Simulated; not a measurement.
Relaxed sheet of Zr$_{2}$S$_{2}$N (a trial structure of the M2XT2 hcp type), cell area A = 9.706 Å²:

```
Zr N S
1.0
     3.34775    0.00000    0.00000
    -1.67387    2.89924    0.00000
     0.00000    0.00000   36.58733
Zr N S
2 1 2
Direct
  0.33333 0.66667 0.50118
  0.66667 0.33333 0.42810
  0.00000 0.00000 0.46464
  0.00000 0.00000 0.54586
  0.00000 0.00000 0.38343
```

The calculation used DFT PBE+D3(BJ), scalar-relativistic, plane waves, PAW. Plane waves to 420 eV, a k mesh through Γ of 12×12×1 on the computed 5-atom cell and Gaussian smearing (0.10 eV); no spin polarisation. The sheet is isolated along c (Coulomb cut-off).

Under strain along x with y held, atoms relaxed, stress positive in compression; ΔE is the free energy at this smearing, of which the stress is the derivative:

```csv
strain (%),σxx (N/m),σyy (N/m),ΔE (meV/cell),thickness (Å)
-2,4.108,1.784,24.13,5.972
+2,-3.509,-1.779,21.77,5.915
```

Problem. Which in-plane elastic constants follow from the stresses?

Solution. Central differences over Δε = 0.04 give C11 = 190.4 N/m from the stress along the strain and C12 = 89.1 N/m from the stress across it. The sheet is hexagonal, so C22 = C11: Poisson's ratio is C12/C11 = 0.47, Young's modulus (C11² − C12²)/C11 = 149 N/m and the shear modulus (C11 − C12)/2 = 50.7 N/m.

Problem. Do the energies agree?

Solution. The second difference [ΔE(−ε) + ΔE(+ε)]/(A·ε²) = (24.13 + 21.77) meV/(9.706 Å² × 0.0004) × 16.02 N/m per eV/Å² = 189.4 N/m should equal C11 = 190.4 N/m; they differ by 0.5 %, so the two routes agree. The stress in compression and in tension differ in size because of the third-order constants.

Problem. The unstrained thickness between the outer atoms is 5.943 Å. How does it respond?

Solution. d ln t/dε = (5.915 − 5.972)/(5.943 × 0.04) = -0.24: the sheet thins as it is stretched, as its bonds turn towards the plane.

Spin polarisation was left out, and a magnetic state may lie lower.

The sheet resists a change of area much more strongly than a change of shape: C12 is nearly half of C11, which leaves a shear modulus of only 50.7 N/m. A change of area can be met in part by the strong, polar Zr–N and Zr–S bonds turning towards or away from the plane, but the thickness responds too weakly to keep their lengths fixed, whereas shear can be taken up largely by bond angles and by small in-plane shifts of the Zr layers against the anions. This internal relaxation is probably what keeps the shear modulus low and Poisson's ratio, 0.47, high. That ratio does not signal incompressibility, since its upper limit in a two-dimensional isotropic sheet is higher than in a bulk solid. The larger stress in compression is the usual anharmonicity of bonds that stiffen as they shorten; it shows almost only along the strain, the transverse stress being nearly symmetric. The constants satisfy the elastic stability conditions for small homogeneous in-plane strain, but this does not exclude soft phonons at finite wavevector or a lower-lying stacking of the S layers.

Wall time of the runs with 5 atoms in the input, where recorded: PBE+D3(BJ) cell relaxation, 60 s; PBE+D3(BJ) relaxation (3 runs), 2.2 to 3.7 min each. They ran on one thread (processor not recorded). The times give a sense of scale, and aren't a controlled comparison. The program was a development build.
